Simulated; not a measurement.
What a change of settings does to a run on BiRh

The cell was built from the zincblende type and relaxed in the same program, and has space group F-43m; it needn't be a known or the stable phase.

First run: DFT, PBE, all-electron LAPW, scalar-relativistic.

Command: `dft run input.yaml --threads 1 --pin off --max-ram 2048MiB --backend cpu --events-out ev --progress --plain --runs-dir out` The run took 18 s on 1 thread of Intel(R) Xeon(R) 6975P-C (Granite Rapids), on a shared host.

```yaml
crystal:
  lattice:
    - [0.0, 3.0531315903, 3.0531315903]
    - [3.0531315903, 0.0, 3.0531315903]
    - [3.0531315903, 3.0531315903, 0.0]
  atoms:
    - { symbol: Rh, position: [0.0, 0.0, 0.0] }
    - { symbol: Bi, position: [0.25, 0.25, 0.25] }
kpoints:
  mp_grid: { grid: [9, 9, 9] }
scf:
  occupations: { method: fermi_dirac, width: 0.05 }
hamiltonian:
  xc: pbe
  pseudopotentials:
    kind: all_electron
    lapw: { basis_error: 0.001 }
    dirac_shells: { Rh: ["3p", "3d"], Bi: ["4p", "4d"] }
output:
  forces: true
  stress: true
  eigenvalues: true
```

Result: converged; pressure 0.04 GPa; no gap on the k mesh; 8 SCF iterations.

No spin–orbit coupling, which matters for the heavy atoms here.

The input is then changed:

```diff
@@ -17,4 +17,5 @@
     lapw: { basis_error: 0.001 }
     dirac_shells: { Rh: ["3p", "3d"], Bi: ["4p", "4d"] }
+  hubbard: { sites: [{ species: Rh, l: d, u_eff: 5.0 }], double_counting: fll }
 output:
   forces: true
```

(1) What does the second run give?

Results:

(1) It converged; pressure -1.12 GPa; no gap on the k mesh; 9 SCF iterations.
